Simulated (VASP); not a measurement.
Crystal: LaSb.

```
La Sb
1.0
     0.00000    3.54023    3.54023
     3.54023    0.00000    3.54023
     3.54023    3.54023    0.00000
La Sb
1 1
Cartesian
  0.0000 0.0000 0.0000
  1.7701 1.7701 1.7701
```

The cell was built by a generator and needn't be a form met in nature.

The cell isn't the ideal one: hydrostatic strain -2.7%.

Base run:

| Quantity | Value |
| --- | --- |
| Program | VASP 6.6.1 |
| Functional | r2SCAN |
| Potentials or basis | VASP PAW PBE potentials, release 64 (La, Sb) |
| Cutoff | 520 eV |
| k mesh | 6 × 6 × 6 |
| Occupations | gaussian, width 0.01 eV |
| Spin | no spin polarisation |

Its results: band gap on the k mesh 1.46 eV, direct; pressure 3.3 GPa.

Task: The run is repeated on the same cell with these changes: functional from r2SCAN to PBE; occupations from gaussian, width 0.01 eV to fermi-dirac, width 0.02 eV. What comes out?

Result: Band gap on the k mesh 1.23 eV, direct; pressure 3.2 GPa.

Caveats: spin-orbit coupling is left out, which moves the levels of the heavy elements; the PAW data sets were made with another functional, which shifts forces and pressure a little (some runs).

A k mesh can miss the band edges.

Wall time of the runs with 2 atoms in the input: PBE single point, 45 s; r2SCAN single point, 27 min. They ran on one MPI rank of Intel Xeon Platinum 8175M (Skylake/Cascade Lake). Launch command: `mpirun -np 1 vasp_std > vasp.out`. This isn't a like-for-like benchmark. The hosts were shared, so the times are rough.
